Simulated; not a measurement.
# O-17 NMR of the central transition in LiH2ClO

Cell: an entry of the Crystallography Open Database (COD), ions relaxed with PBE at fixed cell.

Space group Cmcm (No. 63); a = 7.5835, b = 7.6807, c = 7.6235 Å.

```
site  Wyckoff  site symmetry       x       y       z
 Li1       4c            m2m  0.5000  0.8209  0.2500
 Li3       4a          2/m..  0.0000  0.0000  0.5000
   H      16h              1  0.6012  0.8165  0.5716
  Cl       8g            ..m  0.2396  0.0288  0.2500
   O       8f            m..  0.5000  0.7662  0.5072
```

One atom of each set is listed; the run and its k-mesh use a cell of 20 atoms with edges of 5.40, 5.40, 7.62 Å.

Level of theory: DFT, r2SCAN, plane waves and PAW, scalar-relativistic, 500 eV cutoff, Γ-centred 4×4×3 k-points, Fermi–Dirac smearing 0.02 eV.

O-17 has I = 5/2 and Q = -25.58 mb (Pyykkö 2018); at 16.4 T its Larmor frequency is ν₀ = 94.7 MHz. Only the quadrupole interaction is simulated: positions count from each site's isotropic chemical shift, and J coupling is left out, as are shift anisotropy and dipolar coupling, which fast spinning averages.

(1) Simulate the second-order pattern (fast magic-angle spinning, Gaussian broadening 0.5 kHz) of site O (2 H at 0.99 Å, 2 Li at 2.01–2.05 Å).

## Answers

(1) The calculation gives C_Q = 8.55 MHz and η = 0.75, so ν_Q = 1.28 MHz and the centre of gravity lies at -58.0 ppm (-5.49 kHz).

offset (kHz), height and a bar:
```
   -13.25          0 
   -12.65          4 #
   -12.05          9 ###
   -11.45         12 ####
   -10.84         21 ######
   -10.24         23 #######
    -9.64         25 #######
    -9.04         27 ########
    -8.44         30 #########
    -7.84         34 ##########
    -7.23         49 ###############
    -6.63        100 ##############################
    -6.03         86 ##########################
    -5.43         87 ##########################
    -4.83         85 ##########################
    -4.22         63 ###################
    -3.62         52 ################
    -3.02         46 ##############
    -2.42         42 ############
    -1.82         38 ###########
    -1.22         35 ###########
    -0.61         32 ##########
    -0.01         12 ####
     0.59          0
```

The largest force is 0.5 eV/Å, so the atoms aren't at the calculated equilibrium and relaxing them would move these values. The entry's hydrogen positions were far off; the other atoms hardly move on relaxation.

Run time: the run behind this (20 atoms in its input) took 39 s on one thread of Arm Neoverse V1. Command: `dft run input.yaml --threads 1 --pin off --max-ram 2560MiB --backend cpu --events-out ev --progress --plain --runs-dir out`. The host was shared, and the program was a development build.
